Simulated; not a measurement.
The cell is SiSnClCl (chair-type functionalised monolayer); cell and atoms were relaxed with r2SCAN. In-plane lattice: a = 4.346 Å, b = 4.346 Å, γ = 120.0°; thickness between the outer nuclei 5.16 Å. Si is surrounded by 1 Cl at 2.08 Å and 3 Sn at 2.62 Å; Sn is surrounded by 1 Cl at 2.34 Å and 3 Si at 2.62 Å; Cl is surrounded by 1 Si at 2.08 Å; Cl is surrounded by 1 Sn at 2.34 Å.

The questions ask for values computed with a plane-wave code on this geometry. Note: simulated data, non-magnetic, for a generated structure that need not be the stable one.

Q: What gap does LDA give, and where are the band edges?

A: LDA gives a direct gap of 0.56 eV at Γ.

Q: What does PBE+SOC give for the gap (12×12×1 mesh)?

A: With PBE+SOC the gap is 0.63 eV and direct, at Γ. Spin-orbit coupling itself accounts for -0.09 eV. The gap differs by +0.07 eV from LDA's.

Q: How does the gap change from LDA to HSE06+SOC (6×6×1)?

A: The HSE06+SOC gap is direct at Γ: 1.30 eV. Spin-orbit coupling itself accounts for -0.10 eV. The gap differs by +0.74 eV from LDA's.

Q: What do these levels agree on?

A: r2SCAN covers 36 % of the step from PBE to HSE06, while HSE06 needs about 9 times r2SCAN's rough cost (on a coarser mesh). Spin-orbit coupling moves the least or the direct gap by up to 0.10 eV, so it has to be included where a tenth of an eV counts. All these functionals give a gap of the same kind, direct.

Only the levels marked +SOC include spin-orbit coupling.

The meshes of the hybrids are coarse, so their gaps aren't converged to the digits shown.

Timing: 11 timed runs behind this (inputs of 4 atoms) took 9 s to 12 min of wall time each (median 52 s), on 4 threads of Arm Neoverse V2. For example: LDA single point, 9 s; PBE band structure, 11 s; PBE relaxation, 14 s; r2SCAN single point, 19 s; r2SCAN relaxation, 36 s; HSE06 single point, 2.9 min. This isn't a like-for-like benchmark. The hosts were shared with other jobs. The program was a development build.
